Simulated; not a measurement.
**EuS (Pm-3m): equation of state**

The task here is to estimate one member of a computed series from the others.

Computed with an electronic-structure code (DFT PBE, scalar-relativistic, plane waves, PAW, unless a step's input says otherwise).

### The structure to begin with

It takes space group Pm-3m (No. 221, cubic). Conventional cell: a = 3.576 Å, b = 3.576 Å, c = 3.576 Å, α = 90.00°, β = 90.00°, γ = 90.00°. Eu (site symmetry m-3m) has 8 S at 3.10 Å as nearest neighbours. S (site symmetry m-3m) is surrounded by 8 Eu at 3.10 Å.

Structure file:

```
Eu S
1.0
     3.57625    0.00000    0.00000
     0.00000    3.57625    0.00000
     0.00000    0.00000    3.57625
Eu S
1 1
Direct
  0.00000 0.00000 0.00000
  0.50000 0.50000 0.50000
```

An earlier run at PBE left this cell at 22.869 Å³/atom and -0.01 GPa (10×10×10 mesh).

Volume factors to run: 0.980, 1.020, 0.960, 1.040.

The first run:

input.yaml

```yaml
crystal:
  lattice:
    - [3.5522507722, 0.0, 0.0]
    - [0.0, 3.5522507722, 0.0]
    - [0.0, 0.0, 3.5522507722]
  atoms:
    - { symbol: Eu, position: [0.0, 0.0, 0.0], spin: 7.51 }
    - { symbol: S, position: [0.5, 0.5, 0.5] }
basis:
  ecutwfc: 420
  ecutrho_ratio: 4
kpoints:
  mp_grid: { grid: [10, 10, 10] }
hamiltonian:
  xc: pbe
scf:
  occupations: { method: gaussian, width: 0.05 }
output:
  forces: true
  stress: true
  eigenvalues: true
  populations: true
magnetization:
  spin_polarized: true
```

Started as:

```sh
> dft run input.yaml --threads 1 --pin off --max-ram 2560MiB --backend cpu --events-out ev --progress --plain --runs-dir out
```

Among the steps run: At 0.980 of the relaxed volume; Scaling the volume by 1.020; Volume × 0.960; At 1.040 of the relaxed volume.

One table of the session follows, with a row left open; its other results are not shown here.

It belongs to the step «The fit». 

| volume (Å³/atom) | energy (meV/atom) | pressure (GPa) | moment of atom 1 (μB) |
| --- | --- | --- | --- |
| 21.955 | 6.83 | 2.49 | 6.81 |
| 22.412 | 1.63 | 1.17 | 6.82 |
| 22.869 | 0.00 | -0.01 | 6.83 |
| 23.327 | ? | ? | ? |
| 23.784 | 5.96 | -2.02 | 6.85 |

Q: Estimate the row for volume (Å³/atom) = 23.327 from the others.

Worked estimate for «energy (meV/atom)». A straight line through the neighbours (22.869, 0.00) and (23.784, 5.96) gives 0.00 + (5.96 − 0.00) × (23.327 − 22.869) / (23.784 − 22.869) = 2.98; a parabola fitted to 3 rows on both sides gives 1.45.

As computed: energy (meV/atom): 1.56; pressure (GPa): -1.07; moment of atom 1 (μB): 6.84. In «energy (meV/atom)» the line misses by +1.42 and the parabola by -0.11.

Caveats from the session: Warnings in the runs' records: given moment on shells, stability check not made.

Time and hardware: 5 of the runs behind this (inputs of 2 atoms) took 5.8 to 16 s of wall time each (median 7.1 s), on one thread of Intel Xeon 6975P-C (Granite Rapids). The hosts were shared, so the times are rough. The program was a development build.
